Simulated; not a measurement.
## Relaxing an invented Bi₂Se₃ structure

Computed with an electronic-structure code, DFT PBE, scalar-relativistic, plane waves, PAW. Cutoff 420 eV, Gaussian smearing, Γ-centred meshes. Cell and atoms relax first on a coarse mesh, the cell is then made exact in the group found at 0.06 to 0.08 Å, and last on a converged mesh; the steps can't lower the symmetry of their start. No spin polarisation.

The guess for Bi₂Se₃ was made by a generator: species swapped into a database cell of Fe2O3 (R-3c, No. 167), with Bi on the Fe sites and Se on the O sites. Its size is a rough estimate.

```xyz
10
Lattice="3.6499 2.1073 6.5823 -3.6499 2.1073 6.5823 0.0000 -4.2145 6.5823" Properties=species:S:1:pos:R:3 pbc="T T T"
Bi    0.0000    0.0000    7.0067
Bi    0.0000    0.0000    2.8668
Bi    0.0000    0.0000   12.7403
Bi    0.0000    0.0000   16.8802
Se    2.5352    0.1766   11.5191
Se   -1.4205    2.1073   11.5191
Se    1.1147    2.2839    8.2279
Se    1.4205   -2.1073    8.2279
Se   -2.5352   -0.1766    8.2279
Se   -1.1147   -2.2839   11.5191
```

The zero of energy is the elements' standard structures at the same level; no fitted shifts are applied.

Problem. Where does the relaxation end?

Solution. The symmetry stays R-3c (No. 167). The end has the corundum type. The volume per atom grows by 6.3 %, from 30.4 to 32.3 Å³. The shortest distance goes from 2.82 Å (Bi–Se) to 2.94 Å (Bi–Se). Conventional cell: a = 7.515 Å, c = 19.800 Å. Bi is surrounded by 6 Se at 2.94–2.99 Å; Se is surrounded by 4 Bi at 2.94–2.99 Å.

```xyz
10
Lattice="3.7573 2.1693 6.6000 -3.7573 2.1693 6.6000 0.0000 -4.3386 6.6000" Properties=species:S:1:pos:R:3 pbc="T T T"
Bi    0.0000    0.0000    6.8848
Bi    0.0000    0.0000    3.0152
Bi    0.0000    0.0000   12.9152
Bi    0.0000    0.0000   16.7847
Se    2.6520    0.2548   11.5500
Se   -1.5466    2.1693   11.5500
Se    1.1054    2.4241    8.2500
Se    1.5466   -2.1693    8.2500
Se   -2.6520   -0.2548    8.2500
Se   -1.1054   -2.4241   11.5500
```

Problem. How does it come out in energy, and is it a metal?

Solution. The energy over the elements is −0.331 eV/atom. The gap on the 6×6×6 mesh of the 10-atom cell is 0.84 eV.

The last run used Gaussian smearing of 0.02 eV. These runs have no spin–orbit coupling, which can matter for Bi. Kohn–Sham gaps at this level usually fall short of measured ones. The missing spin–orbit coupling can work the other way here. The reference form of Se is held partly by dispersion forces, which this level lacks. A structure relaxed within its symmetry needn't be a true minimum. Another cell of the same search, in P-3m1, lies 59 meV/atom lower, so this cell isn't the stable form at this level.

Time and hardware: 3 of the runs behind this (PBE cell relaxation; inputs of 5 to 10 atoms) needed 47 s to 7.5 min of wall time each, on one thread of Arm Neoverse V1. Launch command: `dft run input.yaml --threads 1 --pin off --max-ram 2560MiB --backend cpu --events-out ev --progress --plain --runs-dir out`. The hosts were shared with other jobs. The program was a development build.
